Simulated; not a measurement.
What settings do to one calculation: (001) superlattice of 1 and 1 atomic planes of rocksalt PbSe and PbTe, in-plane a of PbSe, 4 atoms

unnamed code (PAW, plane waves), atoms fixed. The base input:

```yaml
crystal:
  lattice:
    - [3.050000, 3.050000, 0.000000]
    - [-3.050000, 3.050000, 0.000000]
    - [0.000000, 0.000000, 6.397500]
  atoms:
    - { symbol: Se, position: [0.503517, 0.499004, 0.008830] }
    - { symbol: Te, position: [0.996454, 0.999796, 0.474925] }
    - { symbol: Pb, position: [0.001590, 0.983523, 0.991610] }
    - { symbol: Pb, position: [0.507782, 0.505714, 0.472419] }
kpoints:
  mp_grid: { grid: [4, 4, 2] }
hamiltonian:
  xc: pbesol
scf:
  occupations: { method: fermi_dirac, width: 0.01 }
output:
  forces: true
  eigenvalues: true
  stress: true
  populations: true
```

Command:

```sh
dft run in.yaml --threads 7 --pin off --max-ram 13300MiB --runs-dir r --events-out ev --progress --plain
```

It converged in 7 iterations and 1.3 s of wall time on 7 threads of a Neoverse-V2 processor, on a host shared with other runs; peak host memory 0.66 GiB; largest force component 0.18 eV/Å, pressure 3.12 GPa. The cutoff was the default, 420 eV. The base isn't a converged reference: it has few k points, and its atoms are unrelaxed. Each run below changes the keys shown and caps the iterations.

```csv
run,changed,ending,iterations,free energy less the base (meV per atom),rms change of forces (eV/Å),change of pressure (GPa),"wall time (s, shared host)"
1,"xc lda, max_iter 60",converged,7,other zero,0.039,-1.58,1.1 CPU
2,"dr2_threshold 0.001, ecutrho_ratio 1, xc_grid 2 (2 is the default), max_iter 50",converged,6,-256.2,0.057,3.41,1 CPU
3,"occupations cold, mixing beta 1.5, max_iter 50",refused,–,–,–,–,–
4,max_iter 2,not converged,–,–,–,–,–
5,"max_iter 6, k points a 2×2×1 mesh centred on Γ",not converged,–,–,–,–,–
6,"xc lda, max_iter 90",converged,7,other zero,0.039,-1.58,1.2 CPU
7,"xc_grid 3 (2 is the default), max_iter 70, total_charge 6",converged,13,other zero,0.421,2.43,2 CPU
8,"dispersion d3bj, max_iter 90",converged,7,other zero,0.005,-2.19,1.2 CPU
```

«Other zero»: another functional, charge or dispersion term moves the zero of energy, so the difference says nothing of accuracy.

Task: Why did some runs give no result?

Result: - run 3: invalid value for `scf.mixing.beta`: must be finite and in (0, 1]; got 1.5
- run 4: did not converge after 2 iterations: dr2 = 3.81e-3 (threshold 1.00e-7), under the density mixer `msr1`, which `scf.mixing.algorithm: auto` chose by the deck's other keys (type `scf.mixing.algorithm: msr1` to keep it);
- run 5: did not converge after 6 iterations: dr2 = 3.33e-6 (threshold 1.00e-7), under the density mixer `msr1`, which `scf.mixing.algorithm: auto` chose by the deck's other keys (type `scf.mixing.algorithm: msr1` to keep it);
